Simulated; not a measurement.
Ti started on a Hf site and Ti started on a Hf site, 3.40 Å apart on the ideal sites in monoclinic HfO2, 96 atoms, charge 0 (first site at 0.639, 0.521, 0.604 in fractions of the cell)

All numbers come from an electronic-structure code (PAW, plane waves, no spin–orbit coupling) at the single k point (¼, ¼, ¼) without its symmetry partners. The atoms were relaxed with PBEsol in a fixed cell; other functionals are single points on those atoms unless said otherwise. The valence top and gap of the host come from its small cell on a dense mesh, with the band extrema sought between the mesh points, lined up by the mean potential, PBEsol gap 3.97 eV, HSE06 gap 5.67 eV.

Cell: a = 10.192 Å, b = 10.353 Å, c = 10.541 Å, α = 90.00°, β = 99.61°, γ = 90.00°.

Nearest atoms after relaxation, from the placed atom (for vacancies from the middle of the vacant sites): O at 1.88 Å, O at 1.93 Å, O at 2.05 Å, O at 2.08 Å, O at 2.09 Å, O at 2.23 Å, O at 2.32 Å, Hf at 3.26 Å.

Chemical potentials μ are those of reference phases of the elements at zero temperature by the same functional (the usual solids, diamond for C, grey Sn, and the molecules H2, N2, O2, F2, Cl2, Br2 and S8).

```
functional  E(defect) − E(host) − Σ nμ + q·E_VBM (eV)  monopole (eV)  alignment (eV)  formation energy at E_F = VBM (eV)  moment (μB)            wall time, shared host
    PBEsol                                       3.36           0.00            0.00                                3.36  0 (no spin)  11 s on NVIDIA H100 (relaxation)
     HSE06                                       3.48           0.00            0.00                                3.48  0 (no spin)               80 s on NVIDIA H100
```

HSE06 one-electron levels near the gap (the ten most localised at most), from the host's valence top:

| level (eV) | spin | filling | atoms sharing it | element of the atom with most weight |
| --- | --- | --- | --- | --- |
| -0.20 | both | 2.00 | 21.8 | O |
| -0.12 | both | 2.00 | 21.2 | O |
| 4.43 | both | 0.00 | 3.3 | Ti |
| 4.52 | both | 0.00 | 3.5 | Ti |
| 4.78 | both | 0.00 | 3.4 | Ti |
| 4.89 | both | 0.00 | 4.0 | Ti |
| 5.21 | both | 0.00 | 3.0 | Ti |
| 5.30 | both | 0.00 | 3.4 | Ti |
| 5.82 | both | 0.00 | 23.4 | Ti |
| 5.93 | both | 0.00 | 37.5 | spread |

All elements are taken at their own reference at once; growth conditions shift these energies, within the limits that competing phases set.

The runs had no spin; a d shell or close levels can favour a state with a moment.

One k point and a cell of this size can leave errors of several tenths of an eV in such numbers.
